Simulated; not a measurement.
# MoS2/WS2: band offsets and transmission through a thin layer

Aim: the band alignment of MoS2/WS2 and what a thin layer of the second crystal passes. The lead is MoS2 2H layers and the layer set into it WS2 2H layers, on a common net of side 3.17 Å (+0.0 % and +0.0 % against typed lattice constants near PBE's). Layer spacings come from each crystal relaxed along the normal on that net, and the joins take the mean spacing. The first steps treat the bulk crystals alone.

Program: an electronic-structure code. Level of theory: PBE+D3(BJ) DFT, plane waves, PAW files, in the first sound run; inputs show where later runs differ. Results are calculated unless marked as measured.

## (1) Set-up

Symmetry: P6_3/mmc, No. 194, hexagonal system. The conventional cell has a = 3.170 Å, b = 3.170 Å, c = 12.350 Å, α = 90.00°, β = 90.00°, γ = 120.00°. S has 3 Mo at 2.40 Å nearest. Nearest to Mo lie 6 S at 2.40 Å. Farther neighbours and most contacts between anions are not listed.

## (2) Relaxing along the normal, crystal MoS2 2H layers

The crystal is held to the common net and relaxed along the normal.

input.yaml

```yaml
crystal:
  lattice:
    - [3.17, 0.0, 0.0]
    - [-1.585, 2.74530053, 0.0]
    - [0.0, 0.0, 12.35]
  atoms:
    - { symbol: S, position: [0.3333333333, 0.6666666667, 0.0] }
    - { symbol: Mo, position: [0.0, 0.0, 0.1263157895] }
    - { symbol: S, position: [0.3333333333, 0.6666666667, 0.2526315789] }
    - { symbol: S, position: [0.0, 0.0, 0.5] }
    - { symbol: Mo, position: [0.3333333333, 0.6666666667, 0.6263157895] }
    - { symbol: S, position: [0.0, 0.0, 0.7526315789] }
kpoints:
  mp_grid: { grid: [8, 8, 2] }
scf:
  occupations: { method: fixed }
  max_iter: 120
hamiltonian:
  xc: pbe
  dispersion: d3bj
output: {}
relax:
  f_tol: 0.01
  max_steps: 40
  cell: { fix: [a, b, angles] }
```

Started as:

```bash
$ dft run input.yaml --threads 8 --pin off --max-ram 20480MiB --backend cpu --events-out ev --progress --plain --runs-dir out
```

Numbers of over 12 decimals in the logs are rounded to 6 here.

Output:

```text
Engine: dft, x86_64-unknown-linux-gnu
Pseudopotentials: kind: paw
Pseudopotential: S, paw, valence charge 6, recommended cutoff 420 eV (normal), S.paw
Pseudopotential: Mo, paw, valence charge 14, recommended cutoff 420 eV (normal), Mo.paw
Functional definition: PBE
  parameter kappa = 0.804
  parameter beta = 0.066725
  exchange = pbe_x(kappa = kappa, mu = beta*pi^2/3)
  correlation = pbe_c(beta = beta)
Crystal: 6 atoms, lattice volume = 107.477 Å³
Basis set: ecut = 420 eV, 2081 PW (Γ), exchange–correlation on 48×48×180 points (8 copies of the dense FFT grid, shifted against one another)
Bands: 32, of which v1, the nominal top of the filled ones, is band 26 counted from 1 (25 counted from 0)
Symmetry: 24 space group operations
Space group: P63/mmc (ITA 194), of the structure as read, at distance tolerance 4.8e-5 Å
k-points: 20 of 128
Non-local potential: S, projectors of the file, l = 0: 2, l = 1: 2, l = 2: 2
Non-local potential: Mo, projectors of the file, l = 0: 3, l = 1: 2, l = 2: 2, l = 3: 1
PAW form: soft (Blöchl's): semilocal exchange-correlation on the pseudo side does not see the compensation charge
PAW one-centre angular grid: S, 110 points (default); XC on 64 Gauss nodes
PAW one-centre angular grid: Mo, 590 points (default); XC on 64 Gauss nodes
Initial density: superposition of atomic densities (neutral atoms: chi_scale 0, normalization atom), corrected by the library's trained network
Initial wavefunctions: pseudopotential atomic-orbital guess
Functional: x = pbe(κ = 0.804, μ = 0.219515), c = pbe(β = 0.066725)
SCF iter   1: F=—  HF=-13528.065612 eV  |F-HF|=—  |Δ(HF+E_count)|=         —  Δρ=5.47e-3  dr2=7.29e-3  ethr=1.77e-3  ⟨swp⟩=5.0  Hψ=2331  notcnv=0  defer=61
preconditioner: auto → Resta (q_TF=auto, 2.417 Å⁻¹)  ε∞=8.7  [insulator: Δε(μ)=0.995 eV  Ē_g=7.768 eV  n_scr=26 (ndim 8)  ℏωp=21.5 eV  f_vac=0.017  ε∞_Penn≈8.7]
SCF iter   2: F=—  HF=-13528.074907 eV  |F-HF|=—  |Δ(HF+E_count)|=   9.30e-3  Δρ=3.13e-3  dr2=2.35e-3  ethr=1.40e-5  ⟨swp⟩=2.0  Hψ=1203  notcnv=0  defer=78
SCF iter   3: F=—  HF=-13528.079657 eV  |F-HF|=—  |Δ(HF+E_count)|=   4.75e-3  Δρ=3.15e-4  dr2=2.61e-4  ethr=4.53e-6  ⟨swp⟩=2.0  Hψ=971  notcnv=0  defer=78
SCF iter   4: F=—  HF=-13528.079638 eV  |F-HF|=—  |Δ(HF+E_count)|=   1.92e-5  Δρ=1.11e-4  dr2=8.60e-6  ethr=5.01e-7  ⟨swp⟩=2.0  Hψ=827  notcnv=0  defer=31
SCF iter   5: F=—  HF=-13528.079721 eV  |F-HF|=—  |Δ(HF+E_count)|=   8.36e-5  Δρ=5.06e-5  dr2=2.76e-6  ethr=1.65e-8  ⟨swp⟩=2.0  Hψ=897  notcnv=0  defer=28
SCF iter   6: F=-13528.079723 eV  HF=-13528.079723 eV  |F-HF|=1.28e-8  |Δ(HF+E_count)|=   1.91e-6  Δρ=8.43e-6  dr2=9.66e-8  ethr=1.92e-10  ⟨swp⟩=3.7  Hψ=2719  notcnv=0
SCF 1 converged in 6 iterations: F = -13528.079723 eV  dr2 = 9.66e-8
  greatest PAW one-centre occupation: 0.998 electrons in one spin orbital (limit 2), on the Mo atom at site 4 (counted from 0), in its partial waves of l = 0
relax step   1: F+E_penalty+E_count = -13528.07972329 eV  Δ(F+E_penalty+E_count) = +0.000e0 eV  max|allowed force component| = 3.589e-2 eV/Å  Δτ_max = 0.0000 Å  P = -1.515 GPa  Ω = 107.477 Å³  fix = [a, b, alpha, beta, gamma]  reactions: a -1.847, b -1.847 GPa  (6 SCF iters, dr2 threshold 1.00e-7 eV, accepted)
Crystal: 6 atoms, lattice volume = 103.858 Å³
Basis set: ecut = 420 eV, 2031 PW (Γ), exchange–correlation on 48×48×180 points (8 copies of the dense FFT grid, shifted against one another)
Initial density: handed on by an earlier stage of this run
Initial wavefunctions: those handed on with the density
iter 1 solved again at ethr=3.89e-5 eV; its pass at ethr=3.10e-3 eV (dr2=2.02e-2 eV) is discarded
SCF iter   1: F=—  HF=-13528.090754 eV  |F-HF|=—  |Δ(HF+E_count)|=         —  Δρ=4.84e-3  dr2=2.03e-2  ethr=3.89e-5  ⟨swp⟩=1.8  Hψ=3181  notcnv=0  defer=27
automatic band count: iteration 1 solves 30 bands in place of 32: the levels show a gap, and the empty bands left out lie too high to hold charge; the band table lists the bands solved (type scf.n_extra_bands for more)
preconditioner: auto → Resta (q_TF=auto, 2.431 Å⁻¹)  ε∞=9.5  [insulator: Δε(μ)=0.789 eV  Ē_g=7.505 eV  n_scr=26 (ndim 8)  ℏωp=21.9 eV  f_vac=0.005  ε∞_Penn≈9.5]
SCF iter   2: F=—  HF=-13528.087614 eV  |F-HF|=—  |Δ(HF+E_count)|=   3.14e-3  Δρ=2.45e-3  dr2=5.23e-3  ethr=3.89e-5  ⟨swp⟩=2.2  Hψ=874  notcnv=0  defer=38
SCF iter   3: F=—  HF=-13528.087070 eV  |F-HF|=—  |Δ(HF+E_count)|=   5.43e-4  Δρ=1.26e-3  dr2=1.43e-3  ethr=1.01e-5  ⟨swp⟩=2.5  Hψ=842  notcnv=0  defer=39
SCF iter   4: F=—  HF=-13528.087064 eV  |F-HF|=—  |Δ(HF+E_count)|=   5.90e-6  Δρ=2.23e-4  dr2=9.49e-5  ethr=2.74e-6  ⟨swp⟩=2.1  Hψ=861  notcnv=0  defer=33
SCF iter   5: F=—  HF=-13528.087128 eV  |F-HF|=—  |Δ(HF+E_count)|=   6.35e-5  Δρ=5.86e-5  dr2=8.47e-6  ethr=1.82e-7  ⟨swp⟩=2.0  Hψ=883  notcnv=0  defer=9
SCF iter   6: F=-13528.087134 eV  HF=-13528.087134 eV  |F-HF|=1.78e-7  |Δ(HF+E_count)|=   5.88e-6  Δρ=8.15e-6  dr2=5.80e-8  ethr=1.15e-9  ⟨swp⟩=3.9  Hψ=2558  notcnv=0
SCF 2 converged in 6 iterations: F = -13528.087134 eV  dr2 = 5.80e-8
relax step   2: F+E_penalty+E_count = -13528.08713377 eV  Δ(F+E_penalty+E_count) = -7.410e-3 eV  max|allowed force component| = 6.734e-2 eV/Å  Δτ_max = 0.0548 Å  P = -1.224 GPa  Ω = 103.858 Å³  energy of the carried Pulay correction = +4.167e-4 eV  fix = [a, b, alpha, beta, gamma]  reactions: a -1.914, b -1.914 GPa  (6 SCF iters, dr2 threshold 6.00e-7 eV, accepted)
Crystal: 6 atoms, lattice volume = 105.203 Å³
Basis set: ecut = 420 eV, 2045 PW (Γ), exchange–correlation on 48×48×180 points (8 copies of the dense FFT grid, shifted against one another)
iter 1 solved again at ethr=6.60e-6 eV; its pass at ethr=3.10e-3 eV (dr2=3.43e-3 eV) is discarded
SCF iter   1: F=—  HF=-13528.090334 eV  |F-HF|=—  |Δ(HF+E_count)|=         —  Δρ=1.99e-3  dr2=3.61e-3  ethr=6.60e-6  ⟨swp⟩=2.5  Hψ=3138  notcnv=0  defer=40
automatic band count: iteration 1 solves 30 bands in place of 32: the levels show a gap, and the empty bands left out lie too high to hold charge; the band table lists the bands solved (type scf.n_extra_bands for more)
preconditioner: auto → Resta (q_TF=auto, 2.426 Å⁻¹)  ε∞=9.4  [insulator: Δε(μ)=0.879 eV  Ē_g=7.478 eV  n_scr=26 (ndim 8)  ℏωp=21.7 eV  f_vac=0.013  ε∞_Penn≈9.4]
SCF iter   2: F=—  HF=-13528.089779 eV  |F-HF|=—  |Δ(HF+E_count)|=   5.55e-4  Δρ=9.96e-4  dr2=9.01e-4  ethr=6.60e-6  ⟨swp⟩=2.1  Hψ=873  notcnv=0  defer=39
SCF iter   3: F=—  HF=-13528.089690 eV  |F-HF|=—  |Δ(HF+E_count)|=   8.92e-5  Δρ=5.13e-4  dr2=2.43e-4  ethr=1.73e-6  ⟨swp⟩=2.5  Hψ=835  notcnv=0  defer=10
SCF iter   4: F=—  HF=-13528.089752 eV  |F-HF|=—  |Δ(HF+E_count)|=   6.24e-5  Δρ=9.28e-5  dr2=1.62e-5  ethr=4.68e-7  ⟨swp⟩=2.2  Hψ=931  notcnv=0  defer=2
SCF iter   5: F=—  HF=-13528.089763 eV  |F-HF|=—  |Δ(HF+E_count)|=   1.10e-5  Δρ=2.60e-5  dr2=1.94e-6  ethr=3.11e-8  ⟨swp⟩=2.0  Hψ=917  notcnv=0  defer=2
SCF iter   6: F=-13528.089764 eV  HF=-13528.089764 eV  |F-HF|=3.33e-8  |Δ(HF+E_count)|=   1.11e-6  Δρ=3.72e-6  dr2=1.36e-8  ethr=5.45e-10  ⟨swp⟩=3.2  Hψ=2478  notcnv=0
SCF 3 converged in 6 iterations: F = -13528.089764 eV  dr2 = 1.36e-8
relax step   3: F+E_penalty+E_count = -13528.08976433 eV  Δ(F+E_penalty+E_count) = -2.631e-3 eV  max|allowed force component| = 2.267e-2 eV/Å  Δτ_max = 0.0231 Å  P = -1.150 GPa  Ω = 105.203 Å³  energy of the carried Pulay correction = +2.602e-4 eV  fix = [a, b, alpha, beta, gamma]  reactions: a -1.759, b -1.759 GPa  (6 SCF iters, dr2 threshold 2.83e-7 eV, accepted)
[...]
relax step   4: F+E_penalty+E_count = -13528.08992715 eV  Δ(F+E_penalty+E_count) = -1.628e-4 eV  max|allowed force component| = 9.552e-4 eV/Å  Δτ_max = 0.0039 Å  P = -1.207 GPa  Ω = 104.999 Å³  energy of the carried Pulay correction = +2.838e-4 eV  fix = [a, b, alpha, beta, gamma]  reactions: a -1.809, b -1.809 GPa  (6 SCF iters, dr2 threshold 3.21e-8 eV, accepted)
Basis set: ecut = 420 eV, 2045 PW (Γ), exchange–correlation on 48×48×162 points (8 copies of the dense FFT grid, shifted against one another)
Initial wavefunctions: pseudopotential atomic-orbital guess (no wavefunctions were taken with the density)
iter 1 solved again at ethr=1.13e-7 eV; its pass at ethr=3.10e-3 eV (dr2=5.88e-5 eV) is discarded
SCF iter   1: F=—  HF=-13528.089631 eV  |F-HF|=—  |Δ(HF+E_count)|=         —  Δρ=3.92e-5  dr2=2.25e-7  ethr=1.13e-7  ⟨swp⟩=3.4  Hψ=4165  notcnv=0  defer=77
preconditioner: auto → Resta (q_TF=auto, 2.427 Å⁻¹)  ε∞=8.8  [insulator: Δε(μ)=0.863 eV  Ē_g=7.785 eV  n_scr=26 (ndim 8)  ℏωp=21.7 eV  f_vac=0.010  ε∞_Penn≈8.8]
SCF iter   2: F=—  HF=-13528.089638 eV  |F-HF|=—  |Δ(HF+E_count)|=   6.25e-6  Δρ=2.02e-5  dr2=5.60e-8  ethr=4.33e-10  ⟨swp⟩=2.3  Hψ=1085  notcnv=0  defer=58
SCF iter   3: F=—  HF=-13528.089638 eV  |F-HF|=—  |Δ(HF+E_count)|=   5.71e-8  Δρ=1.29e-6  dr2=5.07e-10  ethr=1.08e-10  ⟨swp⟩=2.3  Hψ=1117  notcnv=0  defer=58
SCF iter   4: F=-13528.089638 eV  HF=-13528.089638 eV  |F-HF|=2.91e-11  |Δ(HF+E_count)|=  3.77e-10  Δρ=2.93e-7  dr2=3.21e-11  ethr=1.00e-12  ⟨swp⟩=5.0  Hψ=2443  notcnv=0
SCF 5 converged in 4 iterations: F = -13528.089638 eV  dr2 = 3.21e-11
relax step   5: F+E_penalty+E_count = -13528.08963758 eV  Δ(F+E_penalty+E_count) = +2.896e-4 eV  max|allowed force component| = 9.888e-4 eV/Å  Δτ_max = 0.0000 Å  P = -1.206 GPa  Ω = 104.999 Å³  fix = [a, b, alpha, beta, gamma]  reactions: a -1.809, b -1.809 GPa  stress off target by 7.91e-4 GPa on what of the cell is left free  SCF on the basis re-selected at this cell (its energy is not comparable with the rows above)  (4 SCF iters)
basis re-selected at this cell: Δ(F+E_penalty+E_count) = +2.896e-4 eV, ΔP = +0.000 GPa vs the last step (what re-selecting the basis moved, of the pressure what is left beyond the Pulay correction that the steps carried, after the strain that the cell walked since its last selection, with what the two solves' SCF thresholds leave and, on support functions, any second-order correction that the steps lacked; it is no measure of the basis error at this ecutwfc). The dense FFT grid was sized anew with the basis: this SCF ran on 24×24×81 points, the steps before it on 24×24×90, so part of this shift can come from that change (see relax.cell in the input reference). [rest of the remark cut]
SCF converged after 4 iterations
Free energy (F): -13528.089638 eV
Harris-Foulkes:  -13528.089638 eV  (|F-HF|=2.91e-11)
Internal energy: -13528.089638 eV  (E = F + TS)
E sigma→0 (E₀):  -13528.089638 eV
Fermi energy:    11.340522 eV
--- Per-component energies (eV) ---
  E_band       = -295.488268
  E_kinetic    = 1313.034213
  E_local      = -3765.803589  (includes V_loc(G=0)·N_el)
  E_nonlocal   = 398.473247
  E_hartree    = 1438.141134
  E_xc         = -757.512779
  E_vxc        = -810.726253  (∫ρ·V_xc dr)
  E_paw        = -8803.111810  (= ΣΔE_a)
  E_vpaw       = -306.748107  (= ΣTr[D̂ρ^β])
  E_aug_tail   = 0.000083  (compensation charges beyond the density's cutoff)
  E_ewald      = -3348.714099
  E_disp       = -2.596036  (pairwise vdW)
  E_smearing   = -0.000000  (= −TS)
  E_closure    = 0.000000  (closes the sum)
  Σ components = -13528.089638   (vs F -13528.089638, Δ=0.00e0)
--- Forces (eV/Å), atoms counted from 1 ---
  atom   1  S      0.00000000    -0.00000000    -0.00098882
  atom   2  Mo    -0.00000000     0.00000000     0.00000000
  atom   3  S     -0.00000000     0.00000000     0.00098882
  atom   4  S      0.00000000    -0.00000000    -0.00098882
  atom   5  Mo     0.00000000    -0.00000000     0.00000000
  atom   6  S     -0.00000000    -0.00000000     0.00098882
  max |Σ_I F_I| component: 3.01e-17 eV/Å
--- Stress (GPa, compression-positive) ---
       -1.808922       0.000000       0.000000
        0.000000      -1.808922      -0.000000
        0.000000      -0.000000      -0.000791
  P = ⅓ Tr σ = -1.2062 GPa (-12.062 kbar)
--- Relaxed structure (4 steps of the walk, 4 accepted, 1 SCFs on fresh bases) ---
  F+E_penalty+E_count = -13528.08963758 eV   max|allowed force component| = 9.888e-4 eV/Å   (the final SCF, on the basis selected at the relaxed cell)
  cell:  # Å, volume = 104.9990 Å³
    - [3.170000, 0, 0.0]
    - [-1.585000, 2.745301, 0.0]
    - [0.0, 0.0, 12.065236]
  atoms:
    - { symbol: S, position: [0.333333, 0.666667, -0.00288638] }
    - { symbol: Mo, position: [9.251858539620011e-18, -5.088522196306345e-17, 0.126316] }
    - { symbol: S, position: [0.333333, 0.666667, 0.255518] }
    - { symbol: S, position: [9.251858539620048e-18, -5.088522196306336e-17, 0.497114] }
    - { symbol: Mo, position: [0.333333, 0.666667, 0.626316] }
    - { symbol: S, position: [9.251858539620048e-18, -5.088522196306336e-17, 0.755518] }
```

The job ended after 3.5 s (8 threads of Intel Xeon at 2.70GHz, shared host; peak memory 0.57 GiB; 19 s of CPU time).

The steps of the relaxation:

```csv
step,energy less that of the first step (eV),largest force component (eV/Å),pressure (GPa),volume (Å³)
1,0.0000,0.0359,-1.52,107.48
2,-0.0074,0.0673,-1.22,103.86
3,-0.0100,0.0227,-1.15,105.20
4,-0.0102,0.0010,-1.21,105.00
5*,-0.0099,0.0010,-1.21,105.00
```

Relaxation steps marked * repeat the geometry before them on a plane-wave basis chosen anew for their cell, so energy and pressure can jump there.

The run keeps the 24 symmetry operations that it works with, so distortions that break them were not tested.

```csv
"conventional cell, symmetrised",before,after,change
a (Å),3.170,3.170,+0.0 %
b (Å),3.170,3.170,+0.0 %
c (Å),12.350,12.065,-2.3 %
volume (Å³/atom),17.91,17.50,-2.3 %
```

The atoms that moved most (Å, as changes of fractional coordinates times the final cell):

```csv
atom,dx,dy,dz,length
S4,0.000,0.000,-0.035,0.035
S1,0.000,0.000,-0.035,0.035
S3,0.000,0.000,0.035,0.035
S6,0.000,0.000,0.035,0.035
```

Final coordinates:

```xyz
6
Lattice="3.1700 0.0000 0.0000 -1.5850 2.7453 0.0000 0.0000 0.0000 12.0652" Properties=species:S:1:pos:R:3 pbc="T T T"
S     0.0000    1.8302   -0.0348
Mo    0.0000    0.0000    1.5240
S     0.0000    1.8302    3.0829
S     0.0000    0.0000    5.9978
Mo    0.0000    1.8302    7.5566
S     0.0000    0.0000    9.1155
```

This step gave:

| Property | Result |
| --- | --- |
| free energy | -13528.0896 eV |
| Fermi energy | 11.34 eV |
| pressure | -1.206 GPa |

The relaxation ends with a largest force component of 9.9e-4 eV/Å.

## (3) Band edges, crystal MoS2 2H layers

This step: PBE DFT, plane waves, PAW files.

The band edges of this cell are searched, off the mesh as well.

input.yaml

```yaml
crystal:
  lattice:
    - [3.17, 0.0, 0.0]
    - [-1.585, 2.74530053, 0.0]
    - [0.0, 0.0, 12.0652360428]
  atoms:
    - { symbol: S, position: [0.3333333333, 0.6666666667, -0.0028863764] }
    - { symbol: Mo, position: [0.0, 0.0, 0.1263157895] }
    - { symbol: S, position: [0.3333333333, 0.6666666667, 0.2555179554] }
    - { symbol: S, position: [0.0, 0.0, 0.4971136236] }
    - { symbol: Mo, position: [0.3333333333, 0.6666666667, 0.6263157895] }
    - { symbol: S, position: [0.0, 0.0, 0.7555179554] }
kpoints:
  mp_grid: { grid: [12, 12, 2] }
  band_path: { path: [VBM, CBM], npoints: 24 }
scf:
  occupations: { method: fixed }
  max_iter: 120
hamiltonian:
  xc: pbe
output:
  eigenvalues: true
checkpoint:
  write: MoS2.run
  compress: false
  write_wavefunctions: false
```

Output:

```text
[...]
Crystal: 6 atoms, lattice volume = 104.999 Å³
Basis set: ecut = 420 eV, 2045 PW (Γ)
Bands: 32, of which v1, the nominal top of the filled ones, is band 26 counted from 1 (25 counted from 0)
Symmetry: 24 space group operations
[...]
k-points: 38 of 288
[...]
SCF iter   1: F=—  HF=-13525.480636 eV  |F-HF|=—  |Δ(HF+E_count)|=         —  Δρ=5.58e-3  dr2=8.92e-3  ethr=1.77e-3  ⟨swp⟩=5.0  Hψ=4416  notcnv=0  defer=119
[...]
SCF iter   6: F=-13525.493977 eV  HF=-13525.493977 eV  |F-HF|=4.64e-8  |Δ(HF+E_count)|=   1.32e-6  Δρ=8.90e-6  dr2=7.95e-8  ethr=1.92e-10  ⟨swp⟩=7.7  Hψ=5130  notcnv=0
SCF 1 converged in 6 iterations: F = -13525.493977 eV  dr2 = 7.95e-8
[...]
NSCF: frozen V_eff on 28 k-points
[...]
SCF converged after 6 iterations
Free energy (F): -13525.493977 eV
[...]
Internal energy: -13525.493977 eV  (E = F + TS)
E sigma→0 (E₀):  -13525.493977 eV
Fermi energy:    11.340588 eV
[...]
--- Band table (eV; the first three rows and the last of 38) ---
  k-point 0: bands = [... 22 lower, 9.0821, 10.0997, 10.2522, 11.3406, 13.3239, 13.3239, 13.3582, 13.3582, ... 2 higher]
  k-point 1: bands = [... 22 lower, 9.0509, 9.0509, 11.0854, 11.0854, 13.3277, 13.3277, 13.3277, 13.3277, ... 2 higher]
  k-point 2: bands = [... 22 lower, 9.1679, 10.1101, 10.3415, 11.1027, 13.2164, 13.2608, 13.3479, 13.3494, ... 2 higher]
  k-point 37: bands = [... 22 lower, 8.3772, 8.3772, 10.5254, 10.5254, 12.2648, 12.2648, 13.5459, 13.5459, ... 2 higher]
```

It took 3 s on 8 threads; peak memory 0.55 GiB.

In the SCF lines HF is the Harris–Foulkes energy and dr2 the Hartree energy of the density residual, in eV; the loop may stop once dr2 is under the threshold and the program's other checks hold. Hψ counts applications of the Hamiltonian.

Numbers from this step:

```yaml
free_energy: -13525.4940 eV
gap_on_the_k_mesh: 0.7700 eV
gap_on_path: 0.7568 eV, by band count; negative where bands overlap
edge_places_on_path: 0, 0.7020 1/A along the path
```

The electronic bands at the labelled points (eV, zero at the Fermi level (highest filled level under fixed occupations); v1 is the highest filled band, c1 the lowest empty one):

| point | v4 | v3 | v2 | v1 | c1 | c2 | c3 | c4 |
| --- | --- | --- | --- | --- | --- | --- | --- | --- |
| VBM | -2.26 | -1.24 | -1.09 | 0.00 | 1.98 | 1.98 | 2.02 | 2.02 |
| halfway | -2.01 | -1.25 | -1.06 | -0.74 | 1.45 | 1.67 | 1.81 | 1.93 |
| CBM | -1.89 | -1.80 | -1.62 | -1.57 | 0.76 | 1.58 | 1.63 | 1.72 |

The searched edges give 0.757 eV, against 0.770 eV on the mesh.

[end of part 1 of 5]

[Logs are printed without paths, hosts, clocks, repeated set-up lines and the standing remarks that a program may print on its own settings, such as how far it seeks lower states.]

[Hosts, paths, dates, database ids (printed as entryN), source tags and the programs' standing remarks are cut or masked in the printed files.]
